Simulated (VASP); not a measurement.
# AlH3 (Pnnm) in VASP: electric field gradients with PBE

Aim: the electric field gradients of AlH3 with PBE.

Everything below comes from runs of VASP 6.6.1. Logs are shortened: lines on timing, memory, paths and dates and some standing lists are left out, and cuts for length are marked.

## 1. The undisturbed crystal

The structure is orthorhombic, space group Pnnm (No. 58). Conventional cell: a = 5.381 Å, b = 7.356 Å, c = 5.775 Å, α = 90.00°, β = 90.00°, γ = 90.00°. Al (site symmetry 2/m) is surrounded by 6 H at 1.72 to 1.74 Å. Around Al (site symmetry m) lie 6 H at 1.68 to 1.76 Å. H (site symmetry 2/m) is surrounded by 2 Al at 1.68 Å. Around H (site symmetry 1) lie 2 Al at 1.72 to 1.73 Å. H (site symmetry m) is surrounded by 2 Al at 1.72 to 1.76 Å. H (site symmetry m) is surrounded by 2 Al at 1.70 to 1.74 Å.

## 2. Electric field gradients, PBE (atom 7 (H) moved by 0.15 Å)

File INCAR:

```
  ALGO = Fast
  EDIFF = 1E-8
  ENCUT = 520
  GGA = PE
  ISIF = 2
  ISMEAR = -1
  LASPH = True
  LCHARG = False
  LEFG = True
  LREAL = Auto
  LWAVE = False
  NBANDS = 36
  NELM = 100
  PREC = Accurate
  SIGMA = 0.02
```

File KPOINTS:

```
k-points
0
Gamma
  4 3 4
```

File POSCAR:

```
AlH3
1.0
    5.3806200000      0.0000000000      0.0000000000
    0.0000000000      7.3555300000      0.0000000000
    0.0000000000      0.0000000000      5.7750900000
Al H
6 18
Direct
    0.0000000000      0.0000000000      0.5000000000
    0.5000000000      0.5000000000      0.0000000000
    0.7889083061      0.0864860659      0.0000000000
    0.2110916939      0.9135139341      0.0000000000
    0.2889083061      0.4135139341      0.5000000000
    0.7110916939      0.5864860659      0.5000000000
    0.0000000000      0.5203928201      0.5000000000
    0.5000000000      0.0000000000      0.0000000000
    0.7965613289      0.0861128075      0.2987747659
    0.2034386711      0.9138871925      0.2987747659
    0.2965613289      0.4138871925      0.2012252341
    0.7034386711      0.5861128075      0.2012252341
    0.2034386711      0.9138871925      0.7012252341
    0.7965613289      0.0861128075      0.7012252341
    0.7034386711      0.5861128075      0.7987747659
    0.2965613289      0.4138871925      0.7987747659
    0.1009119588      0.1393929536      0.0000000000
    0.8990880412      0.8606070464      0.0000000000
    0.6009119588      0.3606070464      0.5000000000
    0.3990880412      0.6393929536      0.5000000000
    0.6787451005      0.3024986582      0.0000000000
    0.3212548995      0.6975013418      0.0000000000
    0.1787451005      0.1975013418      0.5000000000
    0.8212548995      0.8024986582      0.5000000000
```

Potentials or basis: VASP PAW PBE potentials, release 64 (Al, H).

On the command line:

```console
> cat potpaw_PBE.64/Al/POTCAR potpaw_PBE.64/H/POTCAR > POTCAR
> mpirun -np 1 vasp_std > vasp.out
```

OUTCAR:

```text
EDIFF = 1E-8
   ENCUT = 520
   GGA = PE
   ISIF = 2
   ISMEAR = -1
   LASPH = True
   LREAL = Auto
   NELM = 100
   PREC = Accurate

 ion  position               nearest neighbor table
   1  0.000  0.000  0.500-   9 1.72  10 1.72  13 1.72  14 1.72  23 1.74  24 1.74   3 3.17   4 3.17
                             3 3.17   4 3.17
   2  0.500  0.500  0.000-  11 1.72  12 1.72  15 1.72  16 1.72  21 1.74  22 1.74   5 3.17   6 3.17
                             5 3.17   6 3.17
   3  0.789  0.086  0.000-   8 1.68  21 1.70  17 1.72   9 1.73  14 1.73  18 1.76   4 2.60   1 3.17
                             1 3.17   4 3.36
   4  0.211  0.914  0.000-   8 1.68  22 1.70  18 1.72  10 1.73  13 1.73  17 1.76   3 2.60   1 3.17
                             1 3.17   3 3.36
   5  0.289  0.414  0.500-  23 1.70  19 1.72  11 1.73  16 1.73   7 1.74  20 1.76   6 2.60   2 3.17
                             2 3.17   6 3.36
   6  0.711  0.586  0.500-   7 1.63  24 1.70  20 1.72  12 1.73  15 1.73  19 1.76   5 2.60   2 3.17
                             2 3.17   5 3.36
   7  0.000  0.520  0.500-   6 1.63   5 1.74
   8  0.500  0.000  0.000-   3 1.68   4 1.68
   9  0.797  0.086  0.299-   1 1.72   3 1.73
  10  0.203  0.914  0.299-   1 1.72   4 1.73
  11  0.297  0.414  0.201-   2 1.72   5 1.73
  12  0.703  0.586  0.201-   2 1.72   6 1.73
[... 10 lines left out ...]
  23  0.179  0.198  0.500-   5 1.70   1 1.74
  24  0.821  0.802  0.500-   6 1.70   1 1.74

  LATTYP: Found a simple orthorhombic cell.
 ALAT       =     5.3806200000
 B/A-ratio  =     1.0733131126
 C/A-ratio  =     1.3670413447

  Lattice vectors:

 A1 = (  -5.3806200000,   0.0000000000,   0.0000000000)
 A2 = (   0.0000000000,   0.0000000000,   5.7750900000)
 A3 = (   0.0000000000,   7.3555300000,   0.0000000000)

Analysis of symmetry for initial positions (statically):
=====================================================================
 Subroutine PRICEL returns:
 Original cell was already a primitive cell.

 Routine SETGRP: Setting up the symmetry group for a
 simple orthorhombic supercell.

 Subroutine GETGRP returns: Found  2 space group operations
 (whereof  2 operations were pure point group operations)
 out of a pool of  8 trial point group operations.

The static configuration has the point symmetry C_1h.

Analysis of symmetry for dynamics (positions and initial velocities):
[... 903 lines left out ...]
  FORCE on cell =-STRESS in cart. coord.  units (eV):
  Direction    XX          YY          ZZ          XY          YZ          ZX
  --------------------------------------------------------------------------------------
  -------------------------------------------------------------------------------------
  Total        2.0012942      1.5536348      0.9227731      0.0295175      0.0000000      0.0000000
  in kB       14.0286689     10.8906671      6.4684532      0.2069114      0.0000000      0.0000000
  external PRESSURE =      10.4625964 kB  Pullay stress =       0.0000000 kB

 VOLUME and BASIS-vectors are now :
 -----------------------------------------------------------------------------
  energy-cutoff  :      520.00
  volume of cell :      228.56
      direct lattice vectors                 reciprocal lattice vectors
     5.380620000  0.000000000  0.000000000     0.185852188  0.000000000  0.000000000
     0.000000000  7.355530000  0.000000000     0.000000000  0.135952134  0.000000000
     0.000000000  0.000000000  5.775090000     0.000000000  0.000000000  0.173157475

 POSITION                                       TOTAL-FORCE (eV/Angst)
 -----------------------------------------------------------------------------------
      0.00000      0.00000      2.88754        -0.095000     -0.106066      0.000000
      2.69031      3.67776      0.00000         0.065178      0.050750      0.000000
      4.24482      0.63615      0.00000         0.004057     -0.017685      0.000000
      1.13580      6.71938      0.00000        -0.003667      0.005569      0.000000
      1.55451      3.04161      2.88754        -0.230145      0.193840      0.000000
      3.82611      4.31392      2.88754        -0.289743      0.134920      0.000000
[... 16 lines left out ...]
      0.96176      1.45273      2.88754        -0.035860      0.090701      0.000000
      4.41886      5.90280      2.88754        -0.019891      0.148230      0.000000
 -----------------------------------------------------------------------------------
    total drift:                                0.000108      0.000014      0.000000

  FREE ENERGIE OF THE ION-ELECTRON SYSTEM (eV)
  ---------------------------------------------------
  free  energy   TOTEN  =       -83.3355773471 eV

  energy  without entropy=      -83.3355773471  energy(sigma->0) =      -83.33557735

 Electric field gradients (V/A^2)
---------------------------------------------------------------------
 ion       V_xx      V_yy      V_zz      V_xy      V_xz      V_yz
---------------------------------------------------------------------
   1      -2.857     7.732    -4.875     4.537     0.000     0.000
   2      -2.859     7.787    -4.928    -4.576    -0.000    -0.000
   3      -7.614     1.020     6.593     1.776     0.000     0.000
   4      -7.764     0.992     6.772     1.720    -0.000     0.000
   5      -1.974    -1.848     3.822    -4.000     0.000     0.000
   6     -13.994     4.353     9.641    -0.301    -0.000    -0.000
[... 16 lines left out ...]
  23      -2.760    10.318    -7.558     8.819     0.000    -0.000
  24      -2.792    10.317    -7.525     8.819     0.000     0.000
---------------------------------------------------------------------

 Electric field gradients after diagonalization (V/A^2)
 (convention: |V_zz| > |V_xx| > |V_yy|)
----------------------------------------------------------------------
 ion       V_xx      V_yy      V_zz     asymmetry (V_yy - V_xx)/ V_zz
----------------------------------------------------------------------
   1      -4.875    -4.535     9.410       0.036
   2      -4.928    -4.556     9.483       0.039
   3       6.593     1.372    -7.965       0.656
   4       6.772     1.318    -8.090       0.674
   5       3.822     2.090    -5.912       0.293
   6       9.641     4.358   -13.999       0.377
[... 16 lines left out ...]
  23      -7.558    -7.200    14.758       0.024
  24      -7.525    -7.226    14.750       0.020
----------------------------------------------------------------------

           NMR quadrupolar parameters

 Cq : quadrupolar parameter    Cq=e*Q*V_zz/h
 eta: asymmetry parameters     (V_yy - V_xx)/ V_zz
 Q  : nuclear electric quadrupole moment in mb (millibarn)
----------------------------------------------------------------------
 ion       Cq(MHz)       eta       Q (mb)
----------------------------------------------------------------------
   1       0.023       0.036       1.000
   2       0.023       0.039       1.000
   3      -0.019       0.656       1.000
   4      -0.020       0.674       1.000
   5      -0.014       0.293       1.000
   6      -0.034       0.377       1.000
[... 16 lines left out ...]
  23       0.036       0.024       1.000
  24       0.036       0.020       1.000
----------------------------------------------------------------------
```

OSZICAR:

```text
N       E                     dE             d eps       ncg     rms          rms(c)
DAV:   1     0.284837469847E+02    0.28484E+02   -0.12887E+04  1512   0.799E+02
DAV:   2    -0.810721982586E+02   -0.10956E+03   -0.10372E+03  1844   0.130E+02
DAV:   3    -0.877699651925E+02   -0.66978E+01   -0.66653E+01  1928   0.317E+01
DAV:   4    -0.878544875103E+02   -0.84522E-01   -0.84500E-01  2024   0.393E+00
[... 13 lines left out ...]
RMM:  18    -0.833355774078E+02   -0.56390E-07   -0.35329E-07  1806   0.222E-03    0.211E-02
RMM:  19    -0.833355774335E+02   -0.25703E-07   -0.97022E-08  1868   0.132E-03    0.229E-02
RMM:  20    -0.833355773127E+02    0.12077E-06   -0.13947E-07  1783   0.145E-03    0.129E-02
RMM:  21    -0.833355773457E+02   -0.33008E-07   -0.54340E-07  2179   0.243E-03    0.199E-03
RMM:  22    -0.833355773471E+02   -0.13757E-08   -0.23500E-08  1525   0.613E-04
   1 F= -.83335577E+02 E0= -.83335577E+02  d E =-.249296E-10
```

stdout:

```text
POSCAR found type information on POSCAR AlH
 POSCAR found :  2 types and      24 ions
 scaLAPACK will be used
 LDA part: xc-table for (Slater+PW92), standard interpolation
 POSCAR, INCAR and KPOINTS ok, starting setup
 FFT: planning ... GRIDC
 FFT: planning ... GRID_SOFT
 FFT: planning ... GRID
 WAVECAR not read
 entering main loop
ion   1

ion   2

ion   3

ion   4

ion   5

ion   6

ion   7

ion   8

ion   9
     0.0000116    -0.1881858     0.0030413     0.1063799    -0.0308324     0.0826294
     0.0000158    -0.1881858     0.0030413     0.1063799    -0.0308324     0.0826294
     0.0000215    -0.1881858     0.0030413     0.1063799    -0.0308324     0.0826294
     0.0000293    -0.1881858     0.0030413     0.1063799    -0.0308324     0.0826294
[... 85 lines left out ...]
ion  18

ion  19

ion  20

ion  21

ion  22

ion  23

ion  24
```

Wall time 6 min (1 thread of Intel Xeon Platinum 8488C (Sapphire Rapids), shared host); peak memory 0.37 GiB.

What came out:

```
Free energy            : -83.3356 eV
Pressure               : 1.0 GPa
Largest force          : 0.824 eV/Å
Band gap on the k mesh : 3.21 eV, indirect (least direct gap 3.48 eV)
```

Forces on the atoms (eV/Å):
```
Al  -0.095 -0.106  0.000
Al   0.065  0.051  0.000
Al   0.004 -0.018  0.000
Al  -0.004  0.006  0.000
Al  -0.230  0.194  0.000
Al  -0.290  0.135  0.000
H    0.670 -0.480  0.000
H   -0.002 -0.001  0.000
H    0.010  0.011  0.002
H    0.000  0.017  0.011
H   -0.025 -0.003  0.024
H   -0.035 -0.012 -0.037
H    0.000  0.017 -0.011
H    0.010  0.011 -0.002
H   -0.035 -0.012  0.037
H   -0.025 -0.003 -0.024
H    0.007 -0.002  0.000
H   -0.001  0.011  0.000
H    0.028 -0.014  0.000
H    0.016 -0.030  0.000
H   -0.018  0.014  0.000
H    0.006 -0.022  0.000
H   -0.036  0.091  0.000
H   -0.020  0.148  0.000
```

Stress tensor (GPa, compression positive):
```
1.40 0.02 0.00
0.02 1.09 0.00
0.00 0.00 0.65
```

Electric field gradients, principal values (V/Å²):
| atom | Vxx | Vyy | Vzz |
| --- | --- | --- | --- |
| 1 Al | -4.535 | -4.875 | 9.410 |
| 2 Al | -4.556 | -4.928 | 9.483 |
| 3 Al | 1.372 | 6.593 | -7.965 |
| 4 Al | 1.318 | 6.772 | -8.090 |
| 5 Al | 2.090 | 3.822 | -5.912 |
| 6 Al | 4.358 | 9.641 | -13.999 |
| 7 H | -8.400 | -8.450 | 16.851 |
| 8 H | -8.510 | -8.542 | 17.052 |
| 9 H | -4.465 | -7.209 | 11.674 |
| 10 H | -4.472 | -7.209 | 11.681 |
| 11 H | -4.470 | -7.209 | 11.678 |
| 12 H | -4.470 | -7.208 | 11.678 |
| 13 H | -4.472 | -7.209 | 11.681 |
| 14 H | -4.465 | -7.209 | 11.674 |
| 15 H | -4.470 | -7.208 | 11.678 |
| 16 H | -4.470 | -7.209 | 11.678 |
| 17 H | 0.608 | 5.447 | -6.054 |
| 18 H | 0.593 | 5.465 | -6.057 |
| 19 H | 0.596 | 5.488 | -6.084 |
| 20 H | 0.602 | 5.422 | -6.025 |
| 21 H | -7.209 | -7.545 | 14.754 |
| 22 H | -7.213 | -7.547 | 14.759 |
| 23 H | -7.200 | -7.558 | 14.758 |
| 24 H | -7.226 | -7.525 | 14.750 |

Caveat: an odd mesh through Γ misses points on the zone boundary, where band edges often lie.
